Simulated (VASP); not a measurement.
Wanted: the native input for a VASP 6.6.1 run.

```
Task                   : single point
Functional             : r2SCAN
Potentials or basis    : VASP PAW PBE potentials, release 64 (Yb, Sb)
Cutoff                 : 520 eV
k mesh                 : 9 × 9 × 9
Occupations            : fermi-dirac, width 0.05 eV
Spin                   : no spin polarisation
Dipole correction      : no
Further INCAR settings : ALGO = Normal; EDIFF = 1e-07; NBANDS = 22
```

YbSb:

```xyz
2
Lattice="0.0000 3.1193 3.1193 3.1193 0.0000 3.1193 3.1193 3.1193 0.0000" Properties=species:S:1:pos:R:3 pbc="T T T"
Yb    0.0000    0.0000    0.0000
Sb    3.1193    3.1193    3.1193
```

The cell comes from a database or a generator and needn't be the stable form of this composition.

The input as run:

POSCAR

```
YbSb
1.0
    0.0000000000      3.1193494323      3.1193494323
    3.1193494323      0.0000000000      3.1193494323
    3.1193494323      3.1193494323      0.0000000000
Yb Sb
1 1
Direct
    0.0000000000      0.0000000000      0.0000000000
    0.5000000000      0.5000000000      0.5000000000
```

INCAR.step1

```
ALGO = Normal
EDIFF = 1E-4
ENCUT = 520
GGA = PE
ISMEAR = -1
LASPH = T
LCHARG = F
LREAL = F
LWAVE = T
NBANDS = 22
NELM = 100
PREC = Accurate
SIGMA = 0.05
```

INCAR.step2

```
ALGO = Normal
EDIFF = 1E-7
ENCUT = 520
ISIF = 2
ISMEAR = -1
ISTART = 1
LASPH = T
LCHARG = F
LMIXTAU = T
LREAL = F
LWAVE = F
METAGGA = R2SCAN
NBANDS = 22
NELM = 100
PREC = Accurate
SIGMA = 0.05
```

KPOINTS

```
k-points
0
Gamma
  9 9 9
```

Potentials or basis: VASP PAW PBE potentials, release 64 (Yb, Sb).

The run is started by

```sh
$ cat potpaw_PBE.64/Yb/POTCAR potpaw_PBE.64/Sb/POTCAR > POTCAR
$ cp INCAR.step1 INCAR
$ mpirun -np 1 vasp_std > vasp.out
$ cp INCAR.step2 INCAR
$ mpirun -np 1 vasp_std > vasp.out
```

It gave:

```yaml
Pressure: -0.8 GPa
Band_gap_on_the_k_mesh: none (metal or under the smearing width)
```

Caveat: the PAW data sets were made with another functional, which shifts forces and pressure a little; without U or exact exchange the f levels are misplaced, which can shift volumes.

Run time: 2.5 min on 1 thread of Intel(R) Xeon(R) 6975P-C (Granite Rapids), with other jobs on the host, peak memory 0.26 GiB.
